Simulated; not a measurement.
Equation of state of zirconium, simple cubic

Level of theory: DFT, RPBE, plane waves (420 eV) with PAW, scalar-relativistic. (PAW data from PBE, frozen cores regenerated.)

The cell is scaled uniformly from the relaxed one, with fractional coordinates and shape fixed. Energies are extrapolated to zero smearing, pressures are those at the given smearing. Magnetic state: spin not included.

```csv
V (Å³/atom),E − E₀ (meV/atom),P (GPa)
22.406,86.0,10.21
23.424,36.4,6.29
24.443,9.0,3.04
25.461,0.1,0.32
26.480,6.6,-1.97
27.498,26.2,-3.92
28.516,57.1,-5.57
```

Fit a third-order Birch-Murnaghan equation.

V₀ = 25.51 Å³/atom, B₀ = 61 GPa, B₀′ = 3.3.

Timing: 7 timed runs behind this (RPBE equation of state) took 0.72 to 1.2 s of wall time each (median 0.96 s), on 2 threads (processor not recorded). The program was a development build.
